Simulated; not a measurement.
**Bands of FeN**

```xyz
2
Lattice="0.0000 2.1117 2.1117 2.1117 0.0000 2.1117 2.1117 2.1117 0.0000" Properties=species:S:1:pos:R:3 pbc="T T T"
Fe    0.0000    0.0000    0.0000
N     1.0558    1.0558    1.0558
```

Atoms are numbered in the order listed.

The conventional cell has a = 4.223 Å, b = 4.223 Å, c = 4.223 Å, α = 90.00°, β = 90.00°, γ = 90.00°. Around Fe (atom 1) lie 4 N at 1.83 Å. N (atom 2) has 4 Fe at 1.83 Å as nearest neighbours.

The structure comes from a relaxation in the same program, started in the zincblende type, and has space group F-43m. Whether it is a known phase or the ground state wasn't checked.

Level of theory: DFT, PBE, all-electron LAPW, scalar-relativistic.

Numerical set-up: a Γ-centred 13×13×13 k mesh, Fermi–Dirac smearing of 0.05 eV, basis error target 0.5 meV/atom, spin-polarised from start moments Fe1 3 μB (the moments died away, and the run ended non-magnetic).

Points in fractions of the reciprocal vectors of this cell: Γ (0, 0, 0), X (-0.5, -0.5, 0), U (-0.375, -0.375, 0.25), K (-0.375, 0, 0.375), L (0, 0, 0.5), W (-0.5, -0.25, 0.25). The path joins them by straight lines in the order Γ–X–U–K–Γ–L–W–X; legs that retrace an earlier one aren't tabulated. Energies are in eV from the Fermi level.

**Question.** Is there a gap?

**Answer.** none: bands cross the Fermi level, a metal.

**Question.** List the levels between -5 and 5 eV at the symmetry points.

**Answer.** 
Γ: -1.20 (×2), 3.81, 4.00 (×3)
X: -4.28 (×2), -2.21, -0.60, 0.28, 0.36 (×2)
U: -4.89, -4.60, -2.37, -0.98, -0.22, 0.88, 1.27
K: -4.89, -4.60, -2.37, -0.98, -0.22, 0.88, 1.27
L: -0.89 (×2), -0.46, 2.40 (×2)
W: -4.26, -2.42, -1.29, -0.32, 0.46, 1.59

The run behind this (2 atoms in its input) took 1.9 min on one thread of Arm Neoverse V1. The command was `dft run input.yaml --threads 1 --pin off --max-ram 3072MiB --backend cpu --events-out ev --progress --plain --runs-dir out`. The host was shared, so the time is rough. The program was a development build.
